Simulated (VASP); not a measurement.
## TiSe: single point with PBE

TiSe:

```
CELL_PARAMETERS angstrom
0.00000 3.40340 3.40340
3.40340 0.00000 3.40340
3.40340 3.40340 0.00000
ATOMIC_POSITIONS crystal
Ti 0.00000 0.00000 0.00000
Ti 0.50000 0.50000 0.50000
Se 0.25000 0.25000 0.25000
Se 0.75000 0.75000 0.75000
```

The cell comes from a database or a generator and needn't be the stable form of this composition.

- Program: VASP 6.6.1
- Task: single point
- Functional: PBE
- Potentials or basis: VASP PAW PBE potentials, release 64 (Ti_sv, Se)
- Cutoff: 520 eV
- k mesh: 5 × 5 × 5
- Occupations: gaussian, width 0.05 eV
- Spin: collinear spin, ferrimagnetic start
- Starting moments: [1.0, -0.5, 0.0, 0.0] μB

```
Pressure                                              : -11.7 GPa
Band gap on the k mesh                                : 0.35 eV
Net moment                                            : 0.00 μB per cell
Site moments                                          : Ti +1.03, -1.03; Se -0.00 μB
Valence electrons inside the program's atomic spheres : Ti 10.05; Se 3.82
```

Levels at points of the mesh, in eV from the valence-band top:
Spin up:
```
           k point  band 14  band 15  band 16  band 17  band 18  band 19  band 20  band 21  band 22
(0.00, 0.00, 0.00)    -1.53    -1.53    -1.53    -1.20    -1.20     1.28     1.28     1.28     1.55
```
Spin down:
```tsv
k point	band 16	band 17	band 18	band 19	band 20	band 21
(0.00, 0.00, 0.00)	-1.53	-1.20	-1.20	1.28	1.28	1.28
```

Wall time 35 s on 1 thread of AMD EPYC 9R45 96-Core Processor (Zen 5) (shared host), peak memory 0.21 GiB.

Caveat: an odd mesh through Γ misses points on the zone boundary, where band edges often lie.
